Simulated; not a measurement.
## BeF2: frozen-core PAW against all-electron methods

```
Be F
1.0
     2.61169    0.00000    0.00000
    -1.30584    2.26179    0.00000
     0.00000    0.00000    5.24508
Be F
1 2
Direct
  0.00000 0.00000 0.00000
  0.33333 0.66667 0.17238
  0.66667 0.33333 0.82762
```

Atoms are numbered in the order listed.

Conventional cell: a = 2.612 Å, b = 2.612 Å, c = 5.245 Å, α = 90.00°, β = 90.00°, γ = 120.00°. Around Be (atom 1) lie 6 F at 1.76 Å. F (atom 2) has 3 Be at 1.76 Å as nearest neighbours.

The structure comes from a relaxation in the same program, started in the CdI2 type, and has space group P-3m1. Whether it is a known phase or the ground state wasn't checked.

All numbers are computed: DFT, PBE, PAW with the program's default frozen-core files, scalar-relativistic; DFT, PBE, all-electron LAPW, scalar-relativistic.

For PAW: a Γ-centred 16×16×9 k mesh, Fermi–Dirac smearing of 0.05 eV, cutoff 420 eV, no spin polarisation. LAPW targets a basis error of 0.5 meV/atom. The runs share mesh, smearing and spin set-up. Plane-wave (PAW) pressures include the program's estimate of the Pulay term.

Stress and pressure are positive in compression.

Levels count from the top of the valence band.

PAW results:

```
                      quantity     PAW
                pressure (GPa)    0.02
                 band gap (eV)   8.989
highest filled level at Γ (eV)  -0.241
  lowest empty level at Γ (eV)   8.989
highest filled level at H (eV)  -0.369
  lowest empty level at H (eV)  15.801
highest filled level at M (eV)  -0.381
  lowest empty level at M (eV)  13.243
```

(1) What does all-electron LAPW give for the same quantities?

Answers

(1) 
```csv
quantity,LAPW
pressure (GPa),0.01
band gap (eV),8.977
highest filled level at Γ (eV),-0.239
lowest empty level at Γ (eV),8.977
highest filled level at H (eV),-0.370
lowest empty level at H (eV),15.799
highest filled level at M (eV),-0.382
lowest empty level at M (eV),13.238
```

Time and hardware: of two timed runs behind this (inputs of 3 atoms), the shorter took 14 s of wall time and the longer 22 s, on one thread (processor not recorded). The program was a development build.
